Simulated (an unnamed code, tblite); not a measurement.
## A script for LiTaO₃ (GFN1-xTB)

These are simulated results from tblite 0.8.0, not measurements. The cell was built from a prototype and was relaxed with r2SCAN in plane waves (unnamed code). It may be hypothetical. All runs are without spin polarisation.

The symmetry is R3c (No. 161, trigonal); a = 5.136 Å, c = 13.802 Å in the conventional setting, 10.51 Å³ an atom. Li is surrounded by 6 O at 2.04–2.28 Å; Ta is surrounded by 6 O at 1.91–2.07 Å; O is surrounded by 2 Ta at 1.91–2.07 Å and 2 Li at 2.04–2.28 Å.

tblite solves periodic systems at the zone centre alone, so the script builds a cluster of 2×2×1 conventional cells (120 atoms), which folds in a coarse mesh of k points.

The script, run.py:

```python
import json
from ase import Atoms
from ase.build import make_supercell
from ase.units import Bohr, GPa, Hartree
from tblite.interface import Calculator

atoms = Atoms(['Li', 'Li', 'Ta', 'Ta', 'O', 'O', 'O', 'O', 'O', 'O'],
              cell=[[2.567979, 1.482623, 4.600581], [-2.567979, 1.482623, 4.600581], [-0.0, -2.965246, 4.600581]],
              scaled_positions=[[0.779431, 0.779431, 0.779431], [0.279431, 0.279431, 0.279431], [0.496506, 0.496506, 0.496506], [0.996506, 0.996506, -0.003494], [0.612401, 0.221738, 0.861924], [0.861924, 0.612401, 0.221738], [0.112401, 0.361924, 0.721738], [0.221738, 0.861924, 0.612401], [0.721738, 0.112401, 0.361924], [0.361924, 0.721738, 0.112401]],
              pbc=True)
cluster = make_supercell(atoms, [[0, 2, -2], [2, -2, 0], [-1, -1, -1]])
calc = Calculator('GFN1-xTB', cluster.numbers, cluster.positions / Bohr, lattice=cluster.cell[:] / Bohr, periodic=cluster.pbc)
calc.set('temperature', 0.02 / Hartree)
calc.set('max-iter', 150)
res = calc.singlepoint()
levels = res.get('orbital-energies') * Hartree
nv = round(res.get('orbital-occupations').sum() / 2)
cells = len(cluster) // len(atoms)
out = {'energy_per_cell': res.get('energy') * Hartree / cells, 'homo': levels[nv - 1], 'lumo': levels[nv],
       'stress': (-res.get('virial') * Hartree / cluster.get_volume() / GPa).tolist(), 'charges': res.get('charges')[:len(atoms)].tolist(), 'electrons': 2 * nv / cells}
json.dump(out, open('results.json', 'w'))
for key, value in out.items():
    print(key, value)
```

Command: `python run.py`.

What it printed:

```
------------------------------------------------------------
  cycle        total energy    energy error   density error
------------------------------------------------------------
      1     -331.7191007876  -3.3176222E+02   1.3644448E+00
      2     -161.4152417852   1.7030386E+02   2.4752240E+00
      3     -395.2139024511  -2.3379866E+02   5.0274949E-01
      4     -373.4967870518   2.1717115E+01   7.7911162E-01
      5     -399.3004842824  -2.5803697E+01   2.0610243E-01
      6     -398.7491898823   5.5129440E-01   1.0071935E-01
      7     -401.3010239589  -2.5518341E+00   5.3323947E-02
      8     -401.3918072440  -9.0783285E-02   3.0214385E-02
      9     -401.4241387593  -3.2331515E-02   1.4701476E-02
     10     -401.4276169819  -3.4782226E-03   1.2000710E-02
     11     -401.4309895086  -3.3725267E-03   8.3204372E-03
     12     -401.4333345594  -2.3450508E-03   3.5784697E-03
     13     -401.4338473528  -5.1279340E-04   1.0987849E-03
     14     -401.4338953465  -4.7993622E-05   4.2965801E-04
     15     -401.4339020999  -6.7533953E-06   2.5756308E-04
     16     -401.4339057427  -3.6428611E-06   4.5915173E-05
     17     -401.4339054756   2.6712320E-07   8.7451058E-05
     18     -401.4339057168  -2.4115354E-07   4.2565676E-05
     19     -401.4339057981  -8.1388521E-08   1.3515374E-05
------------------------------------------------------------

energy_per_cell -910.2977478285601
homo -18.079571160395393
lumo -17.332621537996022
stress [[-80.15564224247561, -0.0015834131057682877, -1.1035134454771171e-05], [-0.0015834131057712638, -80.15746719626085, 1.737512810098343e-05], [-1.1035134450772998e-05, 1.7375128106119082e-05, -60.94225546555792]]
charges [0.6637851175434201, 0.6637457255056272, 0.4694546443551283, 0.46954029436990397, -0.37778553941502935, -0.3777688946794193, -0.377784542849132, -0.3777832686675222, -0.37776714326038907, -0.37775634838912797]
electrons 48.0
```

The cycle table is in hartree for the whole cluster, and the lines after it are in eV (the energy for one cell). The printed stress is in GPa and positive in compression, and the pressure is its mean diagonal.

GFN1-xTB gives a gap of 0.75 eV. On the same cell, plane-wave PBE (unnamed code, 6×6×6 k points and the special points) gives a gap of 3.92 eV and r2SCAN a gap of 4.36 eV; on shared hosts these took about 18 and 36 core-seconds on the 10-atom cell. Spin-orbit coupling, left out in all these runs, can cut or reorder the gap by tenths of an eV, up to about 1 eV with Pb or Bi. xTB was fitted to molecules, so gaps, charges and pressures of solids can be far off, and the gap also depends on the size of the cluster.

The same script was run on cells scaled at fixed shape and fractional coordinates:

```tsv
volume (Å³/atom)	energy (meV/atom)	pressure (GPa, positive in compression)	gap (eV)
9.25	-786.7	-125.29	0.34
9.88	-340.9	-100.13	0.55
10.51	0.0	-73.75	0.75
11.14	248.5	-53.89	0.91
11.77	434.0	-41.43	1.04
```

The minimum lies beyond the smallest of these volumes.

xTB was fitted mostly to molecules, and a small cluster samples few k points, so gaps, pressures and kinks along a curve can be far from a solid's.

No spin-orbit coupling is included; it can move band edges with weight on the heavy atoms by tenths of an eV.
